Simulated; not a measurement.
Computed with DFT PBE, scalar-relativistic, plane waves, PAW. Settings: cutoff 420 eV, Γ-centred meshes spaced at most about 0.3 Å⁻¹, and about 0.25 Å⁻¹ or finer for metals (2π included), Gaussian smearing. No spin polarisation.

All energies are static (0 K, no zero-point motion).

Question: Which of these relaxed structures of Y3AlN4 is the lowest in energy?
A.

```
CELL_PARAMETERS angstrom
-2.40872 2.40872 4.65275
2.40872 -2.40872 4.65275
2.40872 2.40872 -4.65275
ATOMIC_POSITIONS crystal
Y 0.75000 0.25000 0.50000
Y 0.25000 0.75000 0.50000
Y 0.50000 0.50000 0.00000
Al 0.00000 0.00000 0.00000
N 0.50000 0.00000 0.50000
N 0.00000 0.50000 0.50000
N 0.22882 0.22882 0.00000
N 0.77118 0.77118 0.00000
```

B.

```
CELL_PARAMETERS angstrom
3.40654 0.00000 0.00000
0.00000 3.40654 0.00000
0.00000 0.00000 9.36473
ATOMIC_POSITIONS crystal
Y 0.50000 0.50000 0.23358
Y 0.00000 0.00000 0.50000
Y 0.50000 0.50000 0.76642
Al 0.00000 0.00000 0.00000
N 0.00000 0.00000 0.22555
N 0.50000 0.50000 0.50000
N 0.00000 0.00000 0.77445
N 0.50000 0.50000 0.00000
```

C.

```
CELL_PARAMETERS angstrom
4.78018 0.00000 0.00000
0.00000 4.78018 0.00000
0.00000 0.00000 4.78018
ATOMIC_POSITIONS crystal
Y 0.50000 0.00000 0.50000
Y 0.50000 0.50000 0.00000
Y 0.00000 0.50000 0.50000
Al 0.00000 0.00000 0.00000
N 0.00000 0.50000 0.00000
N 0.50000 0.50000 0.50000
N 0.00000 0.00000 0.50000
N 0.50000 0.00000 0.00000
```

D.

```
CELL_PARAMETERS angstrom
0.00000 4.56519 3.49188
3.47942 0.00000 3.49188
3.47942 4.56519 0.00000
ATOMIC_POSITIONS crystal
Y 0.26115 0.26115 0.23885
Y 0.76115 0.76115 0.73885
Y 0.50975 0.50975 0.49025
Al 0.05551 0.05551 0.94449
N 0.98525 0.43792 0.01476
N 0.43792 0.98525 0.56208
N 0.22800 0.76111 0.23889
N 0.76111 0.22800 0.77200
```

Answer: D. The next of these, B, lies 44 meV/atom higher. Forms: D Fmm2; B P4/mmm; A I4/mmm; C Pm-3m. Counting N atoms around Al and Y (those within 1.25 times the shortest such distance or 1.15 times the sum of covalent radii; a plus sign parts nearer from farther groups; the shortest distance is added where it is long for a bond; a slash parts the counts of unlike sites): D has Y 6, Al 2+2; B has Y 1+5/6, Al 2+4; A has Y 6, Al 2+4; C has Y 6, Al 6 from 2.4 Å. Origin: A, B and C, invented; D, invented, then shaken at random and relaxed again. Shaken at random and relaxed again, A falls into D, 63 meV/atom lower, so it is a saddle point or a shallow minimum.

For metals, differences of a few meV/atom aren't resolved. Cells without such a test can be saddle points. Some candidate types were left out of the draw beforehand, so a known form may be missing.
